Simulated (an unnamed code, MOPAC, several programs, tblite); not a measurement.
# Many methods on one cell: LiLaO₂ (ordering on rocksalt)

LiLaO₂, ordered on the rocksalt lattice (P4/mmm) with 4 atoms a cell, relaxed with r2SCAN in the unnamed code, was computed with several methods. Space group P4/mmm (No. 123), tetragonal; conventional cell a = 3.557 Å, c = 4.592 Å, 14.53 Å³ an atom. Li is surrounded by 6 O at 2.30–2.52 Å; O is surrounded by 2 Li at 2.30 Å and 4 La at 2.52 Å; La is surrounded by 6 O at 2.30–2.52 Å; O is surrounded by 2 La at 2.30 Å and 4 Li at 2.52 Å. The calculation is spin-unpolarised, and the structure need not be a phase that has been made.

```
Li O La
1.0
     3.55728    0.00000    0.00000
     0.00000    3.55728    0.00000
     0.00000    0.00000    4.59249
Li O La
1 2 1
Direct
  0.00000 0.00000 0.00000
  0.00000 0.00000 0.50000
  0.50000 0.50000 0.00000
  0.50000 0.50000 0.50000
```

Gaps and times are for a single point on this cell; volume and bulk modulus come from each method's own relaxation or energy curve at fixed shape, which is too stiff where a cell has free coordinates or axes. Times are rough, from shared hosts (Arm Neoverse V2), and each method has its own mesh and cell size. A dagger marks a closed or tiny gap in a crystal that DFT finds insulating: a failure of the method or a wrong SCF state. A double dagger marks a value from a curve with shape and coordinates held. PM6 (MOPAC): levels, charges or heat of formation failed a check of plausibility, so no values are given. PM6 (MOPAC), PM7 (MOPAC), GFN1-xTB (tblite) treat a cluster of cells at its zone centre, which samples few k points: where these miss a band edge, the gap comes out too large for that reason alone. Gaps from k meshes are read at a limited set of points (mesh, symmetry points, PBE's band edges), so each method's own least gap may be somewhat smaller. xTB and the PM methods were fitted mostly to molecules, and can miss a solid's gap by electronvolts. d marks a direct gap, i an indirect one (no mark: not told apart), a dash a value that wasn't computed or didn't pass its checks.

```tsv
method	kind	gap (eV)	own volume (Å³/atom)	bulk modulus (GPa)	atoms computed	processor time
light PBE (260 eV and a coarse mesh)	light plane-wave	1.23 i	–	–	4	0.86 s
PBE	semilocal	1.41 i	14.70	109‡	4	3.5 s
GFN1-xTB (tblite)	tight binding	0.01†	–	–	72	–
r2SCAN	semilocal	1.76 i	14.53	117‡	4	9.7 s
PM6 (MOPAC)	semi-empirical	–	–	–	72	–
PM7 (MOPAC)	semi-empirical	4.32	–	–	72	–
```

Against r2SCAN (1.76 eV) and with closed or daggered gaps left aside, the nearest gap at the points sampled is that of PBE (-0.35 eV) and the farthest that of PM7 (MOPAC) (+2.56 eV). r2SCAN is only a yardstick of convenience: semilocal gaps usually lie below measured ones, which GLLB-SC and hybrids aim to mend.

Runs without a result: GFN2-xTB (tblite) (single point), GLLB-SC (GPAW) (single point), PBE/single zeta (GPAW) (single point).

Spin-orbit coupling is left out.
